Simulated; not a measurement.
input.yaml

```yaml
crystal:
  lattice:
    - [3.8700618714, -2.3126027455, 0.0]
    - [3.8700618714, 2.3126027455, 0.0]
    - [0.0, 0.0, 9.8887364343]
  atoms:
    - { symbol: I, position: [0.8457316503, 0.1542683497, 0.1200270611] }
    - { symbol: I, position: [0.6542683497, 0.3457316503, 0.6200270611] }
    - { symbol: I, position: [0.1542683497, 0.8457316503, 0.8799729389] }
    - { symbol: I, position: [0.3457316503, 0.6542683497, 0.3799729389] }
hamiltonian:
  xc: r2scan
  pseudopotentials:
    kind: paw
    paw:
      I: "pseudopotentials/I.paw"
basis:
  ecutwfc: 420
  fft_grid_basis: typed
kpoints:
  mp_grid: { grid: [8, 8, 4], shift: [0, 0, 0] }
magnetization:
  spin_polarized: false
scf:
  occupations: { method: fermi_dirac, width: 0.05 }
  lower_state_search: "off"
output:
  stress: true
```

Terminal output

```
Warning: basis.ecutwfc = 420 eV is below the records' recommended 500 eV, and the density's cutoff is lower with it unless basis.ecutrho_ratio is high enough to keep the records' density cutoff: compare with a run at a higher cutoff
Engine: dft, x86_64-unknown-linux-gnu
Pseudopotentials: kind: paw
Pseudopotential: I, paw, valence charge 17, recommended cutoff 500 eV (meta_gga) 
Functional definition: r2SCAN
  parameter k0 = 0.174
  parameter k1 = 0.065
  parameter a1 = 4.9479
  exchange = r2scan_x(k0 = k0, k1 = k1, a1 = a1)
  correlation = r2scan_c
Crystal: 4 atoms, lattice volume = 177.007 Å³
Basis set: ecut = 420 eV, 3479 PW (Γ), exchange–correlation on 128×128×288 points (64 copies of the dense FFT grid, shifted against one another)
Bands: 39, of which v1, the nominal top of the filled ones, is band 34 counted from 1 (33 counted from 0)
Symmetry: 8 space group operations
Space group: Cmce (ITA 64), of the structure as read, at distance tolerance 5.6e-5 Å
k-points: 63 of 256
Non-local potential: I, projectors of the file, l = 0: 2, l = 1: 2, l = 2: 2, l = 3: 2
PAW form: soft (Blöchl's): semilocal exchange-correlation on the pseudo side does not see the compensation charge
PAW frozen core: I, regenerated for the run's functional (the file was generated under x = pbe(κ = 0.804, μ = 0.2195149727645171), c = pbe(β = 0.06672455060314922))
PAW one-centre angular grid: I, 590 points (default); XC on 160 Gauss nodes
Initial density: superposition of atomic densities (neutral atoms: chi_scale 0, normalization atom), corrected by the library's trained network
Initial wavefunctions: pseudopotential atomic-orbital guess
Functional: x = r2scan, c = r2scan; τ floored in thin density (d = 2e-4 eV/Å³)
SCF iter   1: F=-30112.079824 eV  HF=-30112.080079 eV  |F-HF|=2.55e-4  |Δ(HF+E_count)|=         —  Δρ=2.94e-3  dr2=1.64e-2  dr2_τ=6.13e-3  ethr=1.77e-3  ⟨swp⟩=9.2  Hψ=11629  notcnv=0
SCF iter   2: F=-30112.083011 eV  HF=-30112.084763 eV  |F-HF|=1.75e-3  |Δ(HF+E_count)|=   4.68e-3  Δρ=1.62e-3  dr2=4.51e-3  dr2_τ=3.61e-5  ethr=2.42e-5  ⟨swp⟩=2.1  Hψ=4258  notcnv=0  defer=7
SCF iter   3: F=-30112.084029 eV  HF=-30112.084247 eV  |F-HF|=2.18e-4  |Δ(HF+E_count)|=   5.16e-4  Δρ=4.43e-4  dr2=3.04e-4  dr2_τ=1.96e-5  ethr=6.63e-6  ⟨swp⟩=2.0  Hψ=5152  notcnv=0  defer=7
SCF iter   4: F=-30112.084175 eV  HF=-30112.084163 eV  |F-HF|=1.15e-5  |Δ(HF+E_count)|=   8.35e-5  Δρ=1.77e-4  dr2=4.69e-5  dr2_τ=8.72e-7  ethr=4.47e-7  ⟨swp⟩=2.0  Hψ=4844  notcnv=0  defer=7
SCF iter   5: F=-30112.084262 eV  HF=-30112.084262 eV  |F-HF|=1.38e-7  |Δ(HF+E_count)|=   9.91e-5  Δρ=2.89e-5  dr2=1.50e-6  dr2_τ=7.65e-8  ethr=6.90e-8  ⟨swp⟩=2.0  Hψ=4592  notcnv=0  defer=7
SCF iter   6: F=-30112.084263 eV  HF=-30112.084263 eV  |F-HF|=2.38e-8  |Δ(HF+E_count)|=   2.83e-7  Δρ=1.20e-5  dr2=3.66e-7  dr2_τ=5.93e-9  ethr=2.21e-9  ⟨swp⟩=2.0  Hψ=4592  notcnv=0  defer=7
SCF iter   7: F=-30112.084263 eV  HF=-30112.084263 eV  |F-HF|=4.82e-9  |Δ(HF+E_count)|=   1.59e-7  Δρ=2.88e-6  dr2=1.11e-8  dr2_τ=1.84e-10  ethr=1.47e-10  ⟨swp⟩=6.0  Hψ=9055  notcnv=0
SCF 1 converged in 7 iterations: F = -30112.084263 eV  dr2 = 1.11e-8
SCF converged after 7 iterations
Free energy (F): -30112.084263 eV
Harris-Foulkes:  -30112.084263 eV  (|F-HF|=4.82e-9)
Internal energy: -30112.084262 eV  (E = F + TS)
E sigma→0 (E₀):  -30112.084262 eV
Entropy (-TS):   -0.000001 eV (-0.000 meV/atom)
Fermi energy:    4.773178 eV
--- Per-component energies (eV) ---
  E_band       = -1680.188142
  E_kinetic    = 751.254052
  E_local      = -8368.825922  (includes V_loc(G=0)·N_el)
  E_nonlocal   = -367.424720
  E_hartree    = 4262.801559
  E_xc         = -481.494402
  E_vxc        = -556.041206  (∫ρ·V_xc dr)
  E_paw        = -19347.905819  (= ΣΔE_a)
  E_vpaw       = -1697.608741  (= ΣTr[D̂ρ^β])
  E_aug_tail   = -0.000052  (compensation charges beyond the density's cutoff)
  E_vtau       = 32.844512  (kinetic-family band-sum trace: ∫τ·v_τ [+ j·A + Jᵃ·Aᵃ] dr)
  E_ewald      = -6560.781170
  E_core_change = 0.292212  (= ΣΔE_core)
  E_smearing   = -0.000001  (= −TS)
  E_closure    = -0.000000  (closes the sum)
  Σ components = -30112.084263   (vs F -30112.084263, Δ=0.00e0)
--- Stress (GPa, compression-positive) ---
        0.012420       0.000000       0.000000
        0.000000      -0.009846       0.000000
        0.000000       0.000000      -0.047949
  P = ⅓ Tr σ = -0.0151 GPa (-0.151 kbar)
```

Launched by

```sh
dft run input.yaml --threads 2 --pin off --max-ram 5120MiB --backend cpu --events-out ev --progress --plain --runs-dir out
```

On 2 threads of Intel(R) Xeon(R) Platinum 8375C CPU @ 2.90GHz (Ice Lake) (shared host) this took about 13 s of wall time and 25 s of CPU time, with 0.92 GiB at the peak.
